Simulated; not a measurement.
Method: DFT PBE, scalar-relativistic, plane waves, PAW, and for the lanthanide a 4f-in-core norm-conserving potential. The screen uses 690 eV, coarse Γ-centred meshes (up to 0.6 Å⁻¹ on the start cell), Gaussian smearing of 0.2 eV, tolerances of 0.08 eV/Å and 0.8 GPa and 16 steps at most, with the symmetry of each start kept. No spin polarisation. Energies are free energies per atom, good to about 0.1 eV/atom between metallic cells, end volumes are rough, and groups of ends are read at 0.1 Å.

Two unrelaxed guesses for HoPt2:

A.

```
Ho Pt
1.0
     4.30237    0.00000    0.00000
     0.00000    4.30237    0.00000
     0.00000    0.00000    3.31910
Ho Pt
1 2
Direct
  0.00000 0.00000 0.50000
  0.00000 0.50000 0.73039
  0.50000 0.00000 0.26961
```

B.

```
Ho Pt
1.0
     2.98201    0.00000    0.00000
     0.38511    4.50459    0.00000
     0.42641    1.40531    4.51428
Ho Pt
1 2
Cartesian
  0.0000 0.0000 0.0000
  0.4058 2.9549 2.2571
  1.7042 0.7027 2.2571
```

Problem. Does the order of the two change on relaxation?

Solution. As given, B is lower by 1.76 eV/atom. Relaxed, both fall into the same structure. A goes from P-4m2 at 20.5 Å³/atom to P4/mmm at 21.6 Å³/atom and gains 2.18 eV/atom. B goes from P-1 at 20.2 Å³/atom to P4/mmm at 21.6 Å³/atom and gains 0.43 eV/atom. The closest pair in A goes from Ho–Pt at 2.28 Å to Pt–Pt at 2.76 Å. The closest pair in B goes from Pt–Pt at 2.60 Å to Pt–Pt at 2.77 Å. At the end, in A: around Ho lie 8 Pt at 2.89 Å and 4 Ho at 3.90 Å; Pt has 4 Pt at 2.76 Å and 4 Ho at 2.89 Å. The lowest end among all the guesses of this search lies 0.26 eV/atom under the better of the two.

These runs have no spin–orbit coupling, which can matter for Pt.

The lanthanide is trivalent by construction, without f bands, f moments or other valences.

Run times: of two of the runs behind this (PBE cell relaxation; inputs of 3 atoms), the shorter took 1.8 min of wall time and the longer 2.3 min, on one thread of Arm Neoverse V2. Launch command: `dft run input.yaml --threads 1 --pin off --max-ram 2816MiB --backend cpu --events-out ev --progress --plain --runs-dir out`. The hosts were shared with other jobs. The program was a development build.
